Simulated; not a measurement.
# Band table of LaSe (CsCl type)

```xyz
2
Lattice="2.9932 0.0000 0.0000 0.0000 2.9932 0.0000 0.0000 0.0000 2.9932" Properties=species:S:1:pos:R:3 pbc="T T T"
La    0.0000    0.0000    0.0000
Se    1.4966    1.4966    1.4966
```

The cell comes from a relaxation on PAW files under the same functional, begun from a prototype that needn't be the stable phase.

Computed with an electronic-structure code; functional PBEsol, scalar-relativistic. Settings: a Γ-centred 11×11×11 k mesh, Fermi–Dirac smearing of 0.1 eV, no spin polarisation. Methods: LAPW: all electrons, basis error target 1 meV/atom.

This run: volume at 0.55 of the series' base cell.

Spin–orbit coupling is left out, which matters for the heavy atoms. The structure type is held throughout; the real material can change phase at far lower pressure.

Path points, in fractions of the reciprocal vectors: Γ (0.000, 0.000, 0.000), X (0.000, 0.500, 0.000), M (0.500, 0.500, 0.000), R (0.500, 0.500, 0.500). The distance column jumps between branches of the path. Levels in eV from the Fermi level; bands 20 to 30, counted from the lowest band of the run. The gap is zero, the pressure 159.2 GPa.

```
# k(1/Å) point b20 b21 b22 b23 b24 b25 b26 b27 b28 b29 b30
0.000 Γ -15.54 -15.44 -15.44 -15.44 -4.12 -4.12 -0.62 -0.62 -0.62 2.88 2.88
0.131 - -16.53 -15.41 -15.41 -14.57 -4.07 -3.90 -0.82 -0.76 -0.76 2.81 2.86
0.262 - -17.64 -15.31 -15.31 -13.76 -3.92 -3.43 -1.19 -1.19 -1.19 2.61 2.83
0.394 - -18.74 -15.15 -15.15 -13.05 -3.69 -3.51 -1.81 -1.81 -0.89 2.27 2.83
0.525 - -19.76 -14.96 -14.96 -12.38 -4.33 -3.36 -2.53 -2.53 0.23 1.81 2.89
0.656 - -20.64 -14.75 -14.75 -11.72 -5.34 -3.22 -3.22 -2.96 1.25 1.48 2.98
0.787 - -21.33 -14.55 -14.55 -11.06 -6.32 -3.79 -3.79 -2.51 0.66 2.42 3.07
0.918 - -21.77 -14.42 -14.42 -10.49 -7.12 -4.17 -4.17 -2.08 0.13 2.92 3.14
1.050 X -21.92 -14.37 -14.37 -10.22 -7.47 -4.30 -4.30 -1.87 -0.12 3.06 3.16
1.181 - -21.86 -14.67 -14.35 -10.47 -7.21 -4.33 -4.25 -1.68 0.20 3.07 3.09
1.312 - -21.69 -15.43 -14.28 -11.13 -6.60 -4.34 -4.10 -1.13 0.98 2.89 3.05
1.443 - -21.41 -16.37 -14.18 -12.07 -5.88 -4.25 -3.86 -0.32 1.93 2.57 2.89
1.574 - -21.03 -17.32 -14.06 -13.12 -5.19 -4.06 -3.55 0.45 2.32 2.61 2.76
1.706 - -20.56 -18.16 -14.18 -13.94 -4.55 -3.81 -3.17 0.55 2.25 2.43 2.58
1.837 - -20.05 -18.82 -15.14 -13.83 -3.95 -3.55 -2.79 0.10 1.88 2.02 3.11
1.968 - -19.59 -19.23 -15.89 -13.75 -3.47 -3.34 -2.49 -0.39 1.62 1.66 3.37
2.099 M -19.38 -19.38 -16.19 -13.73 -3.26 -3.26 -2.36 -0.61 1.52 1.52 3.45
2.285 - -19.60 -19.27 -15.60 -13.78 -3.83 -3.19 -2.58 -0.24 1.58 1.91 3.32
2.470 - -19.89 -18.96 -14.25 -13.95 -4.92 -2.99 -2.93 0.30 1.73 2.64 2.89
2.656 - -19.92 -18.46 -14.21 -12.68 -5.90 -3.04 -2.69 0.47 1.96 2.01 2.32
2.841 - -19.61 -17.79 -14.54 -11.58 -6.19 -2.81 -2.38 -0.44 1.17 1.82 2.23
3.027 - -18.96 -17.03 -14.88 -11.69 -5.21 -2.30 -2.28 -1.73 -0.06 2.10 2.49
3.212 - -18.02 -16.27 -15.18 -12.71 -3.85 -2.91 -2.37 -1.56 -0.61 2.43 2.70
3.398 - -16.84 -15.68 -15.37 -14.07 -3.94 -3.76 -1.27 -0.90 -0.64 2.73 2.83
3.584 Γ -15.54 -15.44 -15.44 -15.44 -4.12 -4.12 -0.62 -0.62 -0.62 2.88 2.88
3.811 - -17.06 -15.64 -15.64 -13.67 -3.72 -3.72 -1.63 -0.81 -0.81 2.73 2.73
4.038 - -18.24 -16.13 -16.13 -11.92 -3.41 -3.03 -3.03 -1.20 -1.20 2.66 2.66
4.265 - -18.97 -16.70 -16.70 -11.16 -4.06 -3.95 -3.95 -0.16 -0.16 3.06 3.06
4.492 - -19.23 -17.20 -17.20 -11.94 -5.66 -5.66 -3.16 1.52 1.52 2.32 3.57
4.720 - -19.03 -17.56 -17.56 -13.20 -7.32 -7.32 -3.64 2.72 2.74 2.74 3.83
4.947 - -18.50 -17.76 -17.76 -14.08 -8.66 -8.66 -6.12 3.30 3.30 3.58 4.05
5.174 - -18.02 -17.85 -17.85 -14.16 -9.53 -9.53 -8.62 3.53 3.53 3.61 4.19
5.401 R -17.87 -17.87 -17.87 -13.83 -9.84 -9.84 -9.84 3.59 3.59 3.59 4.24
5.587 - -18.04 -17.87 -17.77 -14.11 -9.72 -9.47 -9.06 3.55 3.57 3.60 4.21
5.773 - -18.56 -17.79 -17.49 -14.36 -9.37 -8.44 -7.30 3.37 3.51 3.57 4.11
5.958 - -19.35 -17.55 -17.03 -14.16 -8.79 -7.01 -5.17 2.97 3.26 3.41 3.89
6.144 - -20.19 -17.08 -16.43 -13.55 -7.99 -5.60 -3.07 2.14 2.15 3.27 3.46
6.329 - -20.92 -16.37 -15.75 -12.67 -7.01 -5.06 -1.88 0.85 1.48 2.71 2.94
6.515 - -21.47 -15.52 -15.08 -11.64 -5.90 -5.84 -2.50 -0.51 1.62 2.12 3.06
6.700 - -21.81 -14.73 -14.57 -10.67 -6.96 -4.83 -3.72 -1.50 0.46 2.90 3.08
6.886 X -21.92 -14.37 -14.37 -10.22 -7.47 -4.30 -4.30 -1.87 -0.12 3.06 3.16
8.370 R -17.87 -17.87 -17.87 -13.83 -9.84 -9.84 -9.84 3.59 3.59 3.59 4.24
8.501 - -17.95 -17.95 -17.74 -14.00 -9.65 -9.65 -9.55 3.58 3.58 3.58 4.23
8.633 - -18.16 -18.16 -17.37 -14.42 -9.11 -9.11 -8.79 3.54 3.55 3.55 4.19
8.764 - -18.44 -18.44 -16.80 -14.89 -8.29 -8.29 -7.75 3.38 3.50 3.50 4.12
8.895 - -18.73 -18.73 -16.07 -15.33 -7.25 -7.25 -6.53 2.89 3.41 3.41 4.04
9.026 - -19.00 -19.00 -15.70 -15.26 -6.07 -6.07 -5.23 1.85 3.27 3.27 3.92
9.157 - -19.20 -19.20 -15.97 -14.50 -4.85 -4.85 -3.93 0.64 2.86 2.86 3.72
9.289 - -19.33 -19.33 -16.14 -13.94 -3.76 -3.76 -2.84 -0.27 2.01 2.01 3.56
9.420 M -19.38 -19.38 -16.19 -13.73 -3.26 -3.26 -2.36 -0.61 1.52 1.52 3.45
```

Cost: the run behind this (2 atoms in its input) needed 24 s on one thread of Arm Neoverse V1, with a peak memory of 0.35 GiB. Command: `dft run input.yaml --threads 1 --pin off --max-ram 2048MiB --backend cpu --events-out ev --progress --plain --runs-dir out`. The host was shared, so the time is rough. The program was a development build.
